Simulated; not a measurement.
## Hf: pressure and energy above lowest point against volume per atom

Results calculated with a development build, not measured. Equation of state of a cubic crystal from periodic Kohn-Sham density functional theory without spin; pressure corrected for the finite basis.

Cell of the first row (space group Fm-3m, No. 225):
```
CELL_PARAMETERS angstrom
0.00000 2.19710 2.19710
2.19710 0.00000 2.19710
2.19710 2.19710 0.00000
ATOMIC_POSITIONS crystal
Hf 0.00000 0.00000 0.00000
```

Settings of every row: formula Hf; structure type fcc; functional PBE; spin treatment none; k mesh 14x14x14; occupation method fermi-dirac; occupation width 0.061225619 eV; wave cutoff 700 eV; datasets hard PAW; density cutoff ratio 4.

Limits: a cubic model structure, not a phase known at ambient conditions; modest k-mesh, values are not fully converged in k; the SCF threshold is loose for a stress in some rows; no spin-orbit coupling, which can matter with elements this heavy.

```csv
row,volume per atom (Å³),pressure (GPa),energy above lowest point (meV/atom)
1,21.213,6.965,28.35
2,21.664,4.455,12.31
3,22.115,2.154,3.05
4,22.567,0.042,0
5,23.018,-1.902,2.66
6,23.469,-3.692,10.57
7,23.921,?,?
```

Question: what pressure and energy above lowest point should row 7 give?

Worked fit of pressure. Take u = (V_r/V)^(2/3) − 1 with V_r = 22.341 Å³ an atom, which is twice the finite (Eulerian) strain; such expansions in the strain, on which the Birch-Murnaghan equation of state is built, carry the rest volume and the bulk modulus. The shown rows have u = 0.03514, 0.02073, 0.0068, -0.00669, -0.01971, -0.0323. Least squares give pressure = 1.0758 + 156.685 × u + 294.96 × u² + 440 × u³ GPa; a parabola predicts inner rows, each left out in turn, worse (root mean square 0.0059 against 0.0019 GPa). The rows lie off it by 0.000, 0.000, -0.001, 0.001, -0.001, 0.000. The pressure vanishes at u = -0.0070, or V = 22.58 Å³ an atom, and there the bulk modulus at fixed shape and fractions is B = −V dP/dV = (2/3)(1 + u) dP/du = 101 GPa. The withheld row has u = -0.04453, so the fit gives 1.0758 + 156.685 × (-0.04453) + 294.96 × (-0.04453)² + 440 × (-0.04453)³ = -5.355 GPa.

The calculation gave -5.339 GPa. The fit lies 0.016 GPa (0.13 % of the column's range) below it; its largest miss of a shown row is 0.001 GPa. This row lies beyond the range of the fit.

Worked fit of energy above lowest point. Take u = (V_r/V)^(2/3) − 1 with V_r = 22.341 Å³ an atom, which is twice the finite (Eulerian) strain; such expansions in the strain, on which the Birch-Murnaghan equation of state is built, carry the rest volume and the bulk modulus. The shown rows have u = 0.03514, 0.02073, 0.0068, -0.00669, -0.01971, -0.0323. Least squares give energy above lowest point = 0.774 + 224.57 × u + 16148.4 × u² − 5930 × u³ meV/atom; a parabola predicts inner rows, each left out in turn, worse (root mean square 0.074 against 0.012 meV/atom). The rows lie off it by 0.00, -0.01, 0.00, 0.00, -0.01, 0.00. Its lowest point lies at u = -0.0069, or V = 22.58 Å³ an atom, and the curvature there gives the bulk modulus at fixed shape and fractions, B = (4/9)(1 + u)² E″(u)/V = 101 GPa. The withheld row has u = -0.04453, so the fit gives 0.774 + 224.57 × (-0.04453) + 16148.4 × (-0.04453)² − 5930 × (-0.04453)³ = 23.32 meV/atom.

The calculation gave 23.32 meV/atom. The fit meets it to the printed digit. This row lies beyond the range of the fit.
